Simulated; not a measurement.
## GdMg3 in the AuCu3-type structure

Computed with an electronic-structure code (plane waves, PAW, 420 eV cutoff): PBE, scalar-relativistic, collinear spin, Γ-centred 8×8×8 mesh, 0.05 eV Gaussian smearing. The datasets are the program's generated set soft_2.

```yaml
crystal:
  lattice:
    - [4.70488, 0.00000, 0.00000]
    - [0.00000, 4.70488, 0.00000]
    - [0.00000, 0.00000, 4.70488]
  atoms:
    - { symbol: Gd, position: [0.00000, 0.00000, 0.00000] }
    - { symbol: Mg, position: [0.00000, 0.50000, 0.50000] }
    - { symbol: Mg, position: [0.50000, 0.50000, 0.00000] }
    - { symbol: Mg, position: [0.50000, 0.00000, 0.50000] }
```

The start was a prototype's sites filled with these elements. The Crystallography Open Database lists the compound in space group Fm-3m, so this is a trial structure.

The geometry is fixed. Moments are started on Gd in several ways. q is the propagation vector of an order in a doubled cell, in units of this cell's reciprocal vectors; doubled cells take an equivalent mesh or are counted from a ferromagnetic run in the same cell, unless said otherwise. Energies count from the first row, the state in which the cell was relaxed.

The starts:
- ferromagnetic
- no spin polarisation
- antiparallel, q = (0, 0, 1/2)
- antiparallel, q = (0, 1/2, 1/2)
- antiparallel, q = (1/2, 1/2, 1/2)

(1) Which start ends lowest?

Answer:

(1) Lowest: antiparallel, q = (1/2, 1/2, 1/2).

```csv
start,largest typed moment (μB),ΔE (meV/atom),gap on the mesh (eV),P (GPa),final spin moments (μB)
ferromagnetic,7.94*,0.0,metal,0.0,Gd 7.22; Mg 0.05
no spin polarisation,0.00,1908.0,metal,0.7,none
"antiparallel, q = (0, 0, 1/2)",7.00,4.2,metal,-0.1,"Gd 7.15, -7.15"
"antiparallel, q = (0, 1/2, 1/2)",7.00,-0.2,metal,-0.1,"Gd 7.21, -7.21"
"antiparallel, q = (1/2, 1/2, 1/2)",7.00,-26.3,metal,-0.3,"Gd 7.47, -7.47"
```

A star marks runs that didn't start from the typed moments alone: the program put its own moment for the open shell in their place.

The program noted a lower state or an instability beside: antiparallel, q = (0, 0, 1/2). The lower rows of the table may be what it saw.

The program marks the state without spin polarisation as possibly unstable.

The row without spin polarisation prices the pairing of the open shell's electrons, not a magnetic ordering energy.

Only orders that fit these small cells were tried, so the real crystal's order may be another.

Without a U the 4f levels of Gd lie too near the Fermi level, so their share of the states there, and what hangs on it, is overstated. Spin–orbit coupling, which matters for such heavy elements, is left out. Site moments are of spin, integrated over atomic spheres.

The state of the open shells isn't shown to be the lowest.

Time and hardware: 7 of the runs behind this (inputs of 4 to 8 atoms) took 8.6 s to 2.2 min of wall time each (median 17 s), on 2 threads of Arm Neoverse V2. Launch command: `dft run input.yaml --threads 2 --pin off --max-ram 2662MiB --backend cpu --events-out ev --progress --plain --runs-dir out`. The hosts were shared, and the program was a development build.
